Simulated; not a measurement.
**All-electron DFT: Hf₂Sn**

System: generated Hf₂Sn in the fluorite structure, strained and with atoms displaced, one atom being moved towards a neighbour.

Level of theory: PBE (LAPW, all electrons, scalar relativity, no spin–orbit coupling, point nuclei). Brillouin zone: 2×2×2 (half-step shift), Fermi–Dirac smearing of 0.15 eV; a denser mesh would shift the values. In metals such a mesh can move stress, forces and moments by their own size. On this fcc-type cell the shift lowers the mesh's symmetry. No spin polarisation. Atoms are numbered as listed.

```
Sn Hf
1.0
    -3.40820   -0.15079    3.38034
     0.08698    3.28879    3.31653
    -3.29267    3.23707   -0.03526
Sn Hf
1 2
Cartesian
  -2.1260 3.3755 4.2000
  -3.6609 4.9171 5.7495
  -7.0102 8.0684 9.0600
```

Forces (eV/Å): Sn1 (1.217, -1.202, -1.506); Hf2 (-1.072, 0.387, 1.113); Hf3 (-0.145, 0.815, 0.393).

Stress tensor (GPa, compression positive):
```
-0.15 -1.43  1.42
-1.43  0.07  0.92
 1.42  0.92  0.47
```

```
All-electron E − TS, for this scheme : -988702.979 eV
Pressure                             : 0.13 GPa
Largest force                        : 2.279 eV/Å
```

(1) Repeat with r2SCAN by all-electron PAW datasets generated for the cell without frozen cores, scalar-relativistic, point nucleus.

(2) Repeat with LDA (PW92) by all-electron full-potential LAPW, scalar-relativistic, point nucleus.

## Answers

(1) Beside PBE, the pressure falls by 1.45 GPa to -1.32 GPa, and the forces move by 0.024 eV/Å (r.m.s. over the atoms).

Forces in eV/Å:
```
Sn1   1.221 -1.198 -1.510
Hf2  -1.059  0.377  1.091
Hf3  -0.161  0.821  0.419
```

(2) Beside PBE, the pressure decreases by 6.42 GPa to -6.29 GPa, and the forces move by 0.143 eV/Å (r.m.s. over the atoms).

Forces in eV/Å:
```
Sn1   1.126 -1.121 -1.391
Hf2  -0.958  0.362  0.987
Hf3  -0.169  0.759  0.404
```
